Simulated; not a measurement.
**CoP: single point with PBE**

The system is CoP.

```
CELL_PARAMETERS angstrom
2.73911 0.00000 0.00000
0.00000 2.73911 0.00000
0.00000 0.00000 2.96042
ATOMIC_POSITIONS crystal
Co 0.00000 0.00000 0.00000
P 0.50000 0.50000 0.50000
```

The cell was built by a generator and needn't be a form met in nature.

* Program: an electronic-structure code
* Task: single point
* Functional: PBE
* Potentials or basis: built-in PAW
* Cutoff: 420 eV (not typed: the program's choice for these potentials)
* k mesh: 8 × 8 × 8
* Occupations: fermi-dirac, width 0.05 eV
* Spin: collinear spin, ferromagnetic start
* Starting moments: [1.0, 0.0] μB
* Fixed moment: 1 μB

* Pressure: 4.3 GPa
* Net moment: 1.00 μB per cell
* Absolute moment: 1.04 μB per cell
* Site moments: Co +0.95; P +0.06 μB

Stress tensor (GPa, compression positive):
```
3.64 0.00 0.00
0.00 3.64 0.00
0.00 0.00 5.74
```

Run time: 1.9 s on 2 threads of Arm Neoverse V2, with other jobs on the host, peak memory 0.3 GiB.

Caveat: the total moment is fixed, so each spin has its own Fermi level; a cell with one magnetic atom can't hold antiferromagnetic order, which such compounds often take; the thresholds are loose for stress.
